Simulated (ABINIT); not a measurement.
Wanted: the native input for an ABINIT 10.8.3 (patched build) run.

- Task: single point
- Functional: PBE
- Potentials or basis: JTH PAW PBE v2.0
- Cutoff: 626 eV
- k mesh: 9 × 9 × 5
- Occupations: fermi-dirac, width 0.05 eV
- Spin: no spin polarisation
- Fine-grid cutoff: 1224.51 eV

Crystal: CaF2.

```
CELL_PARAMETERS angstrom
3.60897 0.00000 0.00000
-1.80448 3.12546 0.00000
0.00000 0.00000 5.07890
ATOMIC_POSITIONS crystal
Ca 0.99054 0.99315 0.00878
F 0.34091 0.67354 0.19822
F 0.66221 0.33104 0.80923
```

The cell was built by a generator and needn't be a form met in nature.

The cell isn't the ideal one: atoms moved at random, drawn with an rms of 0.05 Å.

One way to write it, as run:

run.abi

```
# Pseudopotentials
pp_dirpath "./"
pseudos "Ca.GGA_PBE-JTH.xml, F.GGA_PBE-JTH.xml"

# Structure
acell 3.60897 3.6089677585 5.0789 Angstrom
rprim
     1.0000000000     0.0000000000     0.0000000000
    -0.4999989251     0.8660260244     0.0000000000
     0.0000000000     0.0000000000     1.0000000000
ntypat 2
znucl 20 9
natom 3
typat 1 2 2
xred
    -0.0094630000    -0.0068470000     0.0087790000
     0.3409120000     0.6735380000     0.1982210000
     0.6622090000     0.3310400000     0.8092300000
chkprim 0
chksymtnons 0
tolsym 1.0e-6

# Plane-wave basis
ecut 23.0
pawecutdg 45.0
pawxcdev 0

# k points
kptopt 1
ngkpt 9 9 5
nshiftk 1
shiftk 0.0 0.0 0.0

# Exchange and correlation
ixc 11

# Bands and occupations
nband 16
occopt 3
tsmear 0.05 eV

# SCF cycle
nstep 100
tolvrs 1.0e-9

# Output
iomode 3
prtwf 0
prtden 0
prteig 0
prtebands 0
enunit 1
```

Potentials or basis: JTH PAW PBE v2.0.

The run is started by

```bash
$ abinit run.abi > log 2>&1
```

Results of the run:

- Pressure: -0.9 GPa
- Largest force: 0.263 eV/Å
- Band gap on the k mesh: 6.57 eV, indirect (least direct gap 6.60 eV)
- Valence electrons inside the program's atomic spheres: Ca 7.41; F 5.67

Caveat: an odd mesh through Γ misses points on the zone boundary, where band edges often lie.

It took 4.6 min on 1 thread of Arm Neoverse V1, with other jobs on the host, peak memory 0.32 GiB.
